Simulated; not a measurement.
**49Ti NMR of the central transition in La2Ti2O7**

Cell: a measured structure from the Crystallography Open Database (COD), ions relaxed with PBE at fixed cell.

```cif
data_La2Ti2O7
_symmetry_space_group_name_H-M 'P2_1'
_symmetry_Int_Tables_number 4
_cell_length_a 7.8000
_cell_length_b 5.5460
_cell_length_c 13.0110
_cell_angle_alpha 90.000
_cell_angle_beta 98.600
_cell_angle_gamma 90.000
loop_
_atom_site_label
_atom_site_type_symbol
_atom_site_symmetry_multiplicity
_atom_site_Wyckoff_symbol
_atom_site_fract_x
_atom_site_fract_y
_atom_site_fract_z
La1 La 2 a 0.2795 0.7461 0.1159
La3 La 2 a 0.7732 0.7392 0.0971
La5 La 2 a 0.3507 0.1972 0.3896
La7 La 2 a 0.8528 0.1508 0.4177
Ti9 Ti 2 a 0.0318 0.2334 0.1196
Ti11 Ti 2 a 0.5275 0.2348 0.1213
Ti13 Ti 2 a 0.0776 0.7047 0.3231
Ti15 Ti 2 a 0.5831 0.7006 0.3266
O17 O 2 a 0.7771 0.1971 0.1093
O19 O 2 a 0.2732 0.3121 0.0929
O21 O 2 a 0.0347 0.9764 0.0184
O23 O 2 a 0.4750 0.9763 0.0202
O25 O 2 a 0.1070 0.0371 0.2283
O27 O 2 a 0.5078 0.0428 0.2314
O29 O 2 a 0.0289 0.5471 0.1855
O31 O 2 a 0.5623 0.5512 0.1843
O33 O 2 a 0.0857 0.4422 0.4087
O35 O 2 a 0.6179 0.4278 0.3982
O37 O 2 a 0.1224 0.9258 0.4313
O39 O 2 a 0.5966 0.9161 0.4403
O41 O 2 a 0.3277 0.6653 0.3091
O43 O 2 a 0.8258 0.7850 0.3045
```

One atom of each set is listed.

Level of theory: DFT, r2SCAN, plane waves and PAW, scalar-relativistic, 500 eV cutoff, Γ-centred 3×4×2 k-points, Fermi–Dirac smearing 0.02 eV.

49Ti has I = 7/2 and Q = 247.0 mb (Pyykkö 2018); at 7.05 T its Larmor frequency is ν₀ = 17.0 MHz. Only the quadrupole interaction is simulated: positions count from each site's isotropic chemical shift, and shift anisotropy, dipolar and J coupling are left out.

(1) Simulate the second-order pattern (static powder, Gaussian broadening 30 kHz) of site Ti13 (6 O at 1.83–2.25 Å).

## Answers

(1) The calculation gives C_Q = -27.8 MHz and η = 0.59, so ν_Q = 1.98 MHz and the centre of gravity lies at -7626 ppm (-129 kHz).

```json
{"offset (kHz)": "-670.9", "height": "0"}
{"offset (kHz)": "-637.4", "height": "3"}
{"offset (kHz)": "-603.9", "height": "27"}
{"offset (kHz)": "-570.3", "height": "38"}
{"offset (kHz)": "-536.8", "height": "40"}
{"offset (kHz)": "-503.3", "height": "41"}
{"offset (kHz)": "-469.8", "height": "43"}
{"offset (kHz)": "-436.3", "height": "45"}
{"offset (kHz)": "-402.8", "height": "47"}
{"offset (kHz)": "-369.2", "height": "50"}
{"offset (kHz)": "-335.7", "height": "53"}
{"offset (kHz)": "-302.2", "height": "57"}
{"offset (kHz)": "-268.7", "height": "61"}
{"offset (kHz)": "-235.2", "height": "68"}
{"offset (kHz)": "-201.7", "height": "79"}
{"offset (kHz)": "-168.1", "height": "100"}
{"offset (kHz)": "-134.6", "height": "93"}
{"offset (kHz)": "-101.1", "height": "79"}
{"offset (kHz)": "-67.6", "height": "75"}
{"offset (kHz)": "-34.1", "height": "73"}
{"offset (kHz)": "-0.6", "height": "74"}
{"offset (kHz)": "33.0", "height": "69"}
{"offset (kHz)": "66.5", "height": "68"}
{"offset (kHz)": "100.0", "height": "89"}
{"offset (kHz)": "133.5", "height": "99"}
{"offset (kHz)": "167.0", "height": "52"}
{"offset (kHz)": "200.5", "height": "42"}
{"offset (kHz)": "234.1", "height": "38"}
{"offset (kHz)": "267.6", "height": "35"}
{"offset (kHz)": "301.1", "height": "25"}
{"offset (kHz)": "334.6", "height": "2"}
{"offset (kHz)": "368.1", "height": "0"}
```

The largest force is 0.3 eV/Å, so the atoms aren't at the calculated equilibrium and relaxing them would move these values.

Cost: the run behind this (44 atoms in its input) took 2.8 min on 4 threads of Intel Xeon Platinum 8259CL (Skylake/Cascade Lake). The command was `dft run input.yaml --threads 4 --pin off --max-ram 8192MiB --backend cpu --events-out ev --progress --plain --runs-dir out`. The host was shared, and the program was a development build.
